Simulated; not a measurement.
Computed properties of CuCl

```
CELL_PARAMETERS angstrom
3.82162 0.00000 0.00000
-1.91081 3.30962 0.00000
0.00000 0.00000 6.31572
ATOMIC_POSITIONS crystal
Cu 0.33333 0.66667 0.00309
Cu 0.66667 0.33333 0.50309
Cl 0.33333 0.66667 0.37291
Cl 0.66667 0.33333 0.87291
```

Atom numbers follow the list: Cu1, Cu2, Cl3, Cl4.

Conventional cell: a = 3.822 Å, b = 3.822 Å, c = 6.316 Å, α = 90.00°, β = 90.00°, γ = 120.00°. Cu (atom 1) is surrounded by 4 Cl at 2.34 to 2.35 Å. Cl (atom 3) is surrounded by 4 Cu at 2.34 to 2.35 Å.

The cell was built from the wurtzite type and relaxed in the same program, and has space group P6_3mc; it needn't be a known or the stable phase.

Levels of theory: DFT, PBE, all-electron LAPW, scalar-relativistic; DFT, PBE, PAW with the program's default frozen-core files, scalar-relativistic; DFT, PBE, all-electron PAW with datasets made for the crystal, scalar-relativistic.

For LAPW: a Γ-centred 13×13×7 k mesh, Fermi–Dirac smearing of 0.03 eV, basis error target 1 meV/atom, no spin polarisation. PAW takes a cutoff of 420 eV at this cell. The crystal-made all-electron datasets (AE datasets) take a cutoff of 300 eV at this cell. The runs share mesh, smearing and spin set-up. Values come from LAPW unless marked.

```yaml
Band_gap: 0.56 eV, direct at Γ
Löwdin_charges_with_0.30_e_of_the_cell_spilling_out_of_the_atomic_basis_so_their_sizes_and_signs_hang_on_that_basis: Cu1 0.59, Cl3 -0.44 e
Bader_charges_from_the_PAW_run: Cu1 +0.60, Cl3 -0.60 e
Field_gradients_Vzz_crystal-made_datasets: Cu1 -0.22 (η = 0.00), Cl3 0.77 (η = 0.00) in 10²¹ V/m²
Volume_per_atom: 19.97 Å³
Pressure_at_this_cell: 0.00 GPa
```

Time and hardware: 3 timed runs behind this (inputs of 4 atoms) took 61 s to 3 min of wall time each, on one thread (processor not recorded). The program was a development build.
